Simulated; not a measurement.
Method: DFT PBE, scalar-relativistic, plane waves, PAW. All cells share a 420 eV cutoff and Γ-centred k meshes spaced at most about 0.3 Å⁻¹ (about 0.25 or finer for metals, 2π included). No spin polarisation.

All energies are static (0 K, no zero-point motion).

Compare these two cells of SiBr₅, each relaxed at this level.

A. Space group P-43m (No. 215), cubic, a = 6.467 Å. Si has 4 Br at 2.22 Å; Br on a site of symmetry 3m is surrounded by 1 Si at 2.22 Å and 1 Br at 3.38 Å; Br on a site of symmetry -43m has 4 Br at 3.38 Å (long against the sum of covalent radii).

B. Space group Immm (No. 71), orthorhombic, a = 5.288 Å, b = 6.795 Å, c = 13.194 Å. Around Si lie 4 Br at 2.33 Å and 2 Br at 2.64 Å; around Br on a site of symmetry mmm lie 2 Si at 2.64 Å; Br on a site of symmetry m is surrounded by 1 Si at 2.33 Å.

Problem. Which would you expect to be lower, and how large is the difference?

Solution. A is lower, by 153 meV/atom. A has space group P-43m (No. 215), 45.1 Å³/atom and no gap on its mesh; B has space group Immm (No. 71), 39.5 Å³/atom and no gap. Counting Br atoms around Si (those within 1.25 times the shortest such distance or 1.15 times the sum of covalent radii, 1.27 where that leaves under three; a plus sign parts nearer from farther groups), A has Si 4 and B has Si 4+2. Both come from invented guesses. The lowest form computed isn't among them: it has space group P-3m1 (No. 164), 58.9 Å³/atom and lies 200 meV/atom below the best shown.

No dispersion correction is applied, so the spacing and binding between layers, chains or molecules are poorly described (P-43m, Immm), and this can change margins and order among such cells. In P-43m, Immm an odd number of electrons in the primitive cell allows no gap without spin; a larger cell or a magnetic state could open one. Cells relaxed within their symmetry can be saddle points. Some candidate types were left out of the draw beforehand, so a known form may be missing.
